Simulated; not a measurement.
Level of theory: DFT PBE, scalar-relativistic, plane waves, PAW. Settings: cutoff 420 eV, Γ-centred meshes spaced at most about 0.3 Å⁻¹, and about 0.25 Å⁻¹ or finer for metals (2π included), Gaussian smearing. No spin polarisation.

Each guess is relaxed in cell and atoms at zero pressure, on a coarse mesh first where it starts far from rest and then on a converged one. The steps can't lower the symmetry of the start, but it can rise. Energies are static (0 K, no zero-point motion).

Two unrelaxed guesses for ScGa3As2:

A.

```
CELL_PARAMETERS angstrom
3.90512 0.00000 0.00000
-1.95256 3.38193 0.00000
0.00000 0.00000 6.67574
ATOMIC_POSITIONS crystal
Sc 0.00000 0.00000 0.50000
Ga 0.33333 0.66667 0.50000
Ga 0.66667 0.33333 0.50000
Ga 0.00000 0.00000 0.00000
As 0.33333 0.66667 0.00000
As 0.66667 0.33333 0.00000
```

B.

```
CELL_PARAMETERS angstrom
3.82441 0.00000 0.00000
0.00000 3.82441 0.00000
0.00000 0.00000 8.42554
ATOMIC_POSITIONS crystal
Sc 0.00000 0.00000 0.00000
Ga 0.00000 0.50000 0.38350
Ga 0.50000 0.00000 0.61650
Ga 0.50000 0.50000 0.00000
As 0.00000 0.50000 0.73150
As 0.50000 0.00000 0.26850
```

Problem. Where do they end, and which end is lower?

Solution. B ends lower, by 0.42 eV/atom. A: P6/mmm at 14.7 Å³/atom → P6/mmm at 20.3 Å³/atom; B: P-4m2 at 20.5 Å³/atom → P-4m2 at 19.0 Å³/atom. Counting As atoms around Ga and Sc (those within 1.25 times the shortest such distance or 1.15 times the sum of covalent radii, 1.27 where that leaves under three; the shortest distance is added where it exceeds 1.18 times the sum of covalent radii; a slash parts the counts of unlike sites), the end of A has Sc 12 from 4.0 Å, Ga 2/6 from 2.9 Å and the end of B has Sc 4, Ga 4 from 2.9 Å/1+4. End of A. Conventional cell: a = 5.008 Å, c = 5.609 Å. Around Sc lie 8 Ga at 2.80–2.89 Å; Ga on a site of symmetry -6m2 is surrounded by 2 As at 2.80 Å, 3 Ga at 2.89 Å and 3 Sc at 2.89 Å; As has 5 Ga at 2.80–2.89 Å and 3 As at 2.89 Å; 1 more site not described. End of B. Conventional cell: a = 4.080 Å, c = 6.866 Å. Sc is surrounded by 8 Ga at 2.89–2.99 Å and 4 As at 2.93 Å; around Ga on a site of symmetry 2mm lie 1 As at 2.57 Å, 4 As at 2.89 Å, 2 Ga at 2.99 Å and 2 Sc at 2.99 Å; around As lie 1 Ga at 2.57 Å, 6 Ga at 2.89–2.93 Å and 2 Sc at 2.93 Å; 1 more site not described.

Ends held by symmetry can be saddle points. Neither end is the lowest form computed: that has space group P-3m1 (No. 164) and lies 36 meV/atom below the better end. Some types were kept out of the candidates beforehand, so the set may lack a known form.
